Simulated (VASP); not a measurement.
# AlCr₂C: magnetic anisotropy, by functional

AlCr₂C, P6_3/mmc (no. 194), 8 atoms in the cell.

| Functional | Largest energy difference between the axes (meV per magnetic atom) | Spin moment (muB per cell) | Time (s) |
|---|---|---|---|
| PBE | 0.05 | 0.00 | 180 |
| PBEsol | 0.05 | 0.00 | 173 |

Limits: Only antiparallel moments were run, and another order may be the real one; the mesh and smearing weren't varied, so small differences aren't settled; the dipole interaction of the moments (shape anisotropy) isn't included; these are results with U (5 eV on Cr d).

## Input of the first row

INCAR.step1:
```
SYSTEM = AlCr2C
PREC     = Accurate       ! precision mode
ENCUT    = 450            ! plane-wave cutoff, eV
EDIFF    = 1E-8           ! SCF threshold, eV
NELM     = 200            ! most SCF steps
ALGO     = Normal         ! electronic algorithm
ISMEAR   = 0              ! smearing method
SIGMA    = 0.05           ! smearing width, eV
LREAL    = .FALSE.        ! projectors in reciprocal space
LASPH    = .TRUE.         ! aspherical terms in the spheres
LMAXMIX  = 4              ! l up to which the mixer works
LORBIT   = 11             ! projections on sites
LWAVE    = .FALSE.        ! write WAVECAR
LCHARG   = .TRUE.         ! write CHGCAR
GGA      = PE             ! functional
GGA_COMPAT= .FALSE.      
ISYM     = 2            
LDAU     = .TRUE.         ! DFT+U
LDAUTYPE = 2            
LDAUL    = 2 -1 -1        ! shell
LDAUU    = 5 0 0          ! U, eV
LDAUJ    = 0 0 0        
LDAUPRINT= 1            
ISPIN    = 2              ! spin polarisation
MAGMOM   = 4 -4 4 -4 0 0 0 0 ! initial moments
NBANDS   = 45             ! bands
```

INCAR.step2, as INCAR.step1 but for:
```
- LCHARG = .TRUE.
- ISPIN = 2
- MAGMOM = 4 -4 4 -4 0 0 0 0
- NBANDS = 45
+ LCHARG = .FALSE.
+ LSORBIT = .TRUE.
+ LORBMOM = .TRUE.
+ MAGMOM = 0 0 4 0 0 -4 0 0 4 0 0 -4 0 0 0 0 0 0 0 0 0 0 0 0
+ SAXIS = 0 0 1
+ ICHARG = 11
+ NBANDS = 90
```

INCAR.step3, as INCAR.step2 but for:
```
- SAXIS = 0 0 1
+ SAXIS = 1 0 0
```

KPOINTS:
```
k-points
0
Gamma
  10 10 2
```

POSCAR:
```
AlCr2C
1.0
    2.8251010646      0.0000000000      0.0000000000
   -1.4125505323      2.4466092902      0.0000000000
    0.0000000000      0.0000000000     12.6013736800
Cr Al C
4 2 2
Direct
    0.3333333333      0.6666666667      0.0850588400
    0.6666666667      0.3333333333      0.5850588400
    0.6666666667      0.3333333333      0.9149411600
    0.3333333333      0.6666666667      0.4149411600
    0.3333333333      0.6666666667      0.7500000000
    0.6666666667      0.3333333333      0.2500000000
    0.0000000000      0.0000000000      0.0000000000
    0.0000000000      0.0000000000      0.5000000000
```

Commands (each step's output is kept before the next begins):
```
cat potpaw_PBE.64/Cr_pv/POTCAR potpaw_PBE.64/Al/POTCAR potpaw_PBE.64/C/POTCAR > POTCAR
cp INCAR.step1 INCAR
mpirun -np 4 vasp_std > vasp.out
cp INCAR.step2 INCAR
mpirun -np 4 vasp_ncl > vasp.out
cp INCAR.step3 INCAR
mpirun -np 4 vasp_ncl > vasp.out
```

Changes of the last row against the first:
```
(all steps)
- GGA = PE
+ GGA = PS
```

VASP 6.6.1 took 180 s on 4 cores (Intel Xeon 6975P-C (Granite Rapids)), a shared host.
